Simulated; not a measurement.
Method: DFT PBE, scalar-relativistic, plane waves, PAW. All cells share a 420 eV cutoff and Γ-centred k meshes spaced about 0.3 Å⁻¹ or finer (0.25 for metals, 2π included). These runs have no spin polarisation.

These are static total energies at zero pressure.

Compare these two cells of Ru2S3, each relaxed at this level.

A.

```xyz
5
Lattice="3.4514 0.0000 0.0000 -1.7257 2.9890 0.0000 0.0000 0.0000 9.2424" Properties=species:S:1:pos:R:3 pbc="T T T"
Ru    0.0000    1.9927    1.7349
Ru    1.7257    0.9963    7.5074
S     0.0000    1.9927    6.4731
S     1.7257    0.9963    2.7693
S     0.0000    0.0000    0.0000
```

B.

```xyz
5
Lattice="4.0282 0.0000 0.0000 0.0000 4.0282 0.0000 0.0000 0.0000 7.2360" Properties=species:S:1:pos:R:3 pbc="T T T"
Ru    2.0141    0.0000    0.4955
Ru    0.0000    2.0141    0.4955
S     0.0000    0.0000    6.6325
S     2.0141    2.0141    6.2378
S     2.0141    2.0141    1.9726
```

Question: Which form is favoured at zero pressure, and by what margin per atom?

Answer: A is lower, by 23 meV/atom. A has space group P-3m1 (No. 164), 19.1 Å³/atom and no gap on its mesh; B has space group P4mm (No. 99), 23.5 Å³/atom and no gap. Counting S atoms around Ru (those within 1.25 times the shortest such distance or 1.15 times the sum of covalent radii; a plus sign parts nearer from farther groups), A has Ru 3+3 and B has Ru 6. In A, around Ru lie 3 S at 2.25 Å and 3 S at 2.64 Å; S on a site of symmetry 3m has 3 Ru at 2.25 Å; around S on a site of symmetry -3m lie 6 Ru at 2.64 Å. In B, Ru has 2 S at 2.29 Å, 4 S at 2.50–2.51 Å and 4 Ru at 2.85 Å; around S on its first site lie 4 Ru at 2.29 Å and 4 S at 2.88 Å; S on its second site is surrounded by 4 Ru at 2.51 Å and 5 S at 2.88–2.97 Å; 1 more site not described. Both come from trial cells of a structure search, whose lowest cell (P-6m2, 16.4 Å³/atom) lies 91 meV/atom below the lower of the two.

The k mesh leaves some 4 meV/atom of noise in the energy of each metallic cell. No dispersion correction is applied, so the spacing and binding between layers, chains or molecules are poorly described (P-3m1, P4mm), and this can change margins and order among such cells. Trial moments fell under 0.15 μB along the way in P-3m1 and P4mm; another start might hold them. Cells relaxed within their symmetry can be saddle points. Some candidate types were left out of the draw beforehand, so a known form may be missing.

Run times: 5 of the runs behind this (PBE cell relaxation; inputs of 5 atoms) took 22 s to 3.9 min of wall time each (median 71 s), on one thread of Arm Neoverse V1. Launch command: `dft run input.yaml --threads 1 --pin off --max-ram 2560MiB --backend cpu --events-out ev --progress --plain --runs-dir out`. The hosts were shared with other jobs. The program was a development build.
